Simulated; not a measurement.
AgBiS2: settings compared

The command:

```bash
dft run input.yaml --threads 1 --pin off --max-ram 2560MiB --backend cpu --events-out ev --progress --plain --runs-dir out
```

The input file (plane waves):

```yaml
crystal:
  lattice:
    - [1.214892, -3.912576, 0.0]
    - [0.0, 2.144898, -3.490508]
    - [5.692836, 3.912576, 0.0]
  atoms:
    - { symbol: Ag, position: [0.0, 0.0, 0.0] }
    - { symbol: Bi, position: [0.5, 0.5, 0.5] }
    - { symbol: S, position: [0.26, 0.74, 0.78] }
    - { symbol: S, position: [0.74, 0.26, 0.22] }
  symmetry: { tolerance: 0.0003 }
kpoints:
  mp_grid: { grid: [5, 5, 5], shift: [0, 0, 0] }
magnetization:
  spin_polarized: false
scf:
  occupations: { method: fermi_dirac }
hamiltonian:
  pseudopotentials: { kind: paw }
  xc: pbe
basis:
  ecutwfc: 420
output:
  forces: true
  stress: true
  eigenvalues: true
```

Origin of the cell: a known structure type with other elements, at an estimated volume, so it need not be a known compound.

The smearing width isn't typed, so it takes its default of 0.1 eV.

Output of this run (shortened):

```
Warning: crystal.lattice misses the space group found at crystal.symmetry.tolerance 3.0e-4 in a digit that the deck types, which is why this is a warning: making the lattice exact moves one o […]
Pseudopotentials: kind: paw
Pseudopotential: Ag, paw, valence charge 19, recommended cutoff 420 eV (normal), Ag.paw
Pseudopotential: Bi, paw, valence charge 15, recommended cutoff 420 eV (normal), Bi.paw
Pseudopotential: S, paw, valence charge 6, recommended cutoff 420 eV (normal), S.paw
Functional definition: PBE
  exchange = pbe_x(kappa = kappa, mu = beta*pi^2/3)
  correlation = pbe_c(beta = beta)
Crystal: 4 atoms, lattice volume = 94.338 Å³
Basis set: ecut = 420 eV, 1845 PW (Γ), exchange–correlation on 60×60×96 points (8 copies of the dense FFT grid, shifted against one another)
Bands: 28, of which v1, the nominal top of the filled ones, is band 23 counted from 1 (22 counted from 0)
Symmetry: 12 space group operations
[… 8 lines left out …]
Initial density: superposition of atomic densities (neutral atoms: chi_scale 0, normalization atom), corrected by the library's trained network
Functional: x = pbe(κ = 0.804, μ = 0.219515), c = pbe(β = 0.066725)
SCF iter   1: F=—  HF=-21791.933141 eV  Δρ=1.72e-3  dr2=8.34e-3
SCF iter   2: F=—  HF=-21791.933735 eV  Δρ=7.96e-4  dr2=1.47e-3
SCF iter   3: F=—  HF=-21791.933661 eV  Δρ=1.97e-4  dr2=4.90e-5
SCF iter   4: F=—  HF=-21791.933640 eV  Δρ=5.03e-5  dr2=2.47e-6
SCF iter   5: F=—  HF=-21791.933641 eV  Δρ=1.39e-5  dr2=1.69e-7
SCF iter   6: F=-21791.933641 eV  HF=-21791.933641 eV  Δρ=2.34e-6  dr2=6.33e-9
SCF 1 converged in 6 iterations: F = -21791.933641 eV  dr2 = 6.33e-9
SCF converged after 6 iterations
Free energy (F): -21791.933641 eV
Harris-Foulkes:  -21791.933641 eV  (|F-HF|=3.41e-9)
Internal energy: -21791.927611 eV  (E = F + TS)
E sigma→0 (E₀):  -21791.930626 eV
Entropy (-TS):   -0.006031 eV (-1.508 meV/atom)
Fermi energy:    9.376821 eV
--- Per-component energies (eV) ---
  E_band       = -457.495592
  E_kinetic    = 1036.273256
  E_local      = -4959.533604  (includes V_loc(G=0)·N_el)
  E_nonlocal   = 701.732244
  E_hartree    = 2012.178880
  E_xc         = -527.730967
  E_vxc        = -550.191881  (∫ρ·V_xc dr)
  E_paw        = -15767.077762  (= ΣΔE_a)
  E_vpaw       = -710.134851  (= ΣTr[D̂ρ^β])
  E_aug_tail   = -0.000105  (compensation charges beyond the density's cutoff)
  E_ewald      = -4287.769552
  E_smearing   = -0.006031  (= −TS)
  Σ components = -21791.933641   (vs F -21791.933641, Δ=0.00e0)
--- Forces (eV/Å), atoms counted from 1 ---
  atom   1  Ag     0.000000     0.000000    -0.000000
  atom   2  Bi     0.000000    -0.000000     0.000000
  atom   3  S     -0.884930    -0.274779    -0.168850
  atom   4  S      0.884930     0.274779     0.168850
  max |Σ_I F_I| component: 5.55e-17 eV/Å
--- Stress (GPa, compression-positive) ---
       -4.813948      -0.499074      -0.306679
       -0.499074      -3.361636      -0.095227
       -0.306679      -0.095227      -3.265186
  P = ⅓ Tr σ = -3.8136 GPa (-38.136 kbar)
```

The same input was run again with these changes:

1. `scf.convergence.dr2_threshold` default → 0.0001
2. `kpoints.mp_grid.shift` [0, 0, 0] → [0.5, 0.5, 0.5]
3. `scf.n_extra_bands` default → 2; `kpoints.mp_grid.shift` [0, 0, 0] → [0.5, 0.5, 0.5]
4. `scf.mixing.algorithm` default → broyden; `scf.mixing.beta` default → 0.5; `hamiltonian.dispersion` default → d4; `scf.initial_density.chi_scale` default → 0.1

```csv
run,end,SCF iterations,P (GPa),max force component (eV/Å),gap on mesh (eV),moment (μB),ΔE(σ→0) (meV/atom)
base,converged,6,-3.81,0.885,0.53,–,0
1,converged,6,-3.81,0.885,0.53,–,0.00
2,converged,6,-3.96,0.895,0.93,–,-12.51
3,converged,6,-3.96,0.895,0.93,–,-12.51
4,converged,9,-6.47,0.868,0.53,–,–
```

Energies are compared only where functional, datasets, charge and starting cell are the same.

Caveats of the base run: no spin-orbit coupling, though heavy elements are present.

Run 1: the SCF threshold is loose for forces.
Run 2: the k mesh keeps only part of the crystal's symmetry.
Run 3: the k mesh keeps only part of the crystal's symmetry.

The base run took 1.1 s on 1 thread of AMD EPYC 9R45 96-Core Processor (Zen 5), with other jobs on the host, peak memory 0.48 GiB, from the program's own first density.
